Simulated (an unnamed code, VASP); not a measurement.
GaSb in VASP and in the unnamed code

```xyz
2
Lattice="4.3111 0.0000 0.0000 -2.1556 3.7335 0.0000 0.0000 0.0000 24.8795" Properties=species:S:1:pos:R:3 pbc="T T T"
Ga    0.0000    2.4890    8.9336
Sb    2.1556    1.2445    9.6062
```

The cell was built by a generator and needn't be a form met in nature.

Alike in both runs: functional PBEsol; k mesh 12 × 12 × 1; occupations gaussian, width 0.02 eV; no spin polarisation.

The unnamed code relaxed the structure, and its values are those at the end. VASP's run is a single point on that final structure, the one shown.

```csv
,VASP,unnamed code
version,VASP 6.6.1,unnamed code
potentials or method,"VASP PAW PBE potentials, release 64 (Ga_d, Sb)","scalar-relativistic, plane waves, PAW"
plane-wave cutoff (eV),520,420
valence electrons in the cell,18,28
```

The unnamed code gave:

- gap on the k mesh at the Fermi level (eV): 1.00
- least direct gap on the mesh (eV): 1.00
- rms of the force components (eV/Å): 0.001

Task: Which values does VASP return?

Result: gap on the k mesh at the Fermi level (eV): 0.99; least direct gap on the mesh (eV): 0.99; rms of the force components (eV/Å): 0.008.

The two sets of potentials don't hold the same shells in valence. The unnamed code warned: «slab_cell_height_set».

Caveats: the PAW data sets were made with another functional, which shifts forces and pressure a little (VASP); spin-orbit coupling is left out, which moves the levels of the heavy elements.

Run times:

- unnamed code: 16 s of wall time on 4 threads of an Intel Xeon 6975P-C (Granite Rapids), started by `dft run input.yaml --threads 4 --pin off --max-ram 11264MiB --backend cpu --events-out ev --progress --plain --runs-dir out`.

Each run was timed once on a shared host, so it is rough. The unnamed code's time covers its whole relaxation, of 6 steps. The unnamed code was a development build.
